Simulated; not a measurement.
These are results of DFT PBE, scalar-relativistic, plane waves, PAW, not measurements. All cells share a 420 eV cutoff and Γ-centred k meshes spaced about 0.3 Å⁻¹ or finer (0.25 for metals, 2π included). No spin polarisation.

All energies are static (0 K, no zero-point motion).

Two forms of Cd₂Se₃ were relaxed alike.

A.

```
CELL_PARAMETERS angstrom
4.45925 0.00000 0.00000
-2.22963 3.86183 0.00000
0.00000 0.00000 9.43695
ATOMIC_POSITIONS crystal
Cd 0.33333 0.66667 0.09174
Cd 0.00000 0.00000 0.46054
Se 0.33333 0.66667 0.37990
Se 0.00000 0.00000 0.99907
Se 0.00000 0.00000 0.74974
```

B.

```
CELL_PARAMETERS angstrom
6.56740 0.00000 0.00000
0.00000 6.56740 0.00000
0.00000 0.00000 6.56740
ATOMIC_POSITIONS crystal
Cd 0.25000 0.25000 0.25000
Cd 0.25000 0.75000 0.75000
Cd 0.75000 0.75000 0.25000
Cd 0.75000 0.25000 0.75000
Se 0.00000 0.50000 0.50000
Se 0.00000 0.50000 0.00000
Se 0.50000 0.00000 0.50000
Se 0.00000 0.00000 0.50000
Se 0.50000 0.00000 0.00000
Se 0.50000 0.50000 0.00000
```

Question: Which is lower in energy, and by how much?

Answer: A is lower, by 19 meV/atom. A has space group P3m1 (No. 156), 32.5 Å³/atom and no gap on its mesh; B has space group Pn-3m (No. 224), 28.3 Å³/atom and no gap. Counting Se atoms around Cd (those within 1.25 times the shortest such distance or 1.15 times the sum of covalent radii, 1.27 where that leaves under three), A has Cd 4 and B has Cd 6. A holds Se–Se pairs (shortest 2.35 Å); in B the shortest Se–Se distance is 3.28 Å. The lower one is the more open, so pressure narrows the difference. In A, Cd on its first site is surrounded by 4 Se at 2.72 Å; around Cd on its second site lie 4 Se at 2.68–2.73 Å; Se on its first site has 4 Cd at 2.68–2.72 Å; 2 more sites not described. In B, Cd is surrounded by 6 Se at 2.84 Å; Se has 4 Cd at 2.84 Å and 4 Se at 3.28 Å. Both come from trial cells of a structure search, whose lowest cell (R-3m, 26.0 Å³/atom) lies 202 meV/atom below the lower of the two.

For metals, differences of a few meV/atom aren't resolved. Cells relaxed within their symmetry can be saddle points. Some structure types and database cells were kept out of the candidates from the start, so a known form may be missing.

Timing: 3 of the runs behind this (PBE cell relaxation; inputs of 5 to 10 atoms) needed 2.5 to 7.5 min of wall time each, on one thread of Arm Neoverse V2. Launch command: `dft run input.yaml --threads 1 --pin off --max-ram 2560MiB --backend cpu --events-out ev --progress --plain --runs-dir out`. The hosts were shared, so the times are rough. The program was a development build.
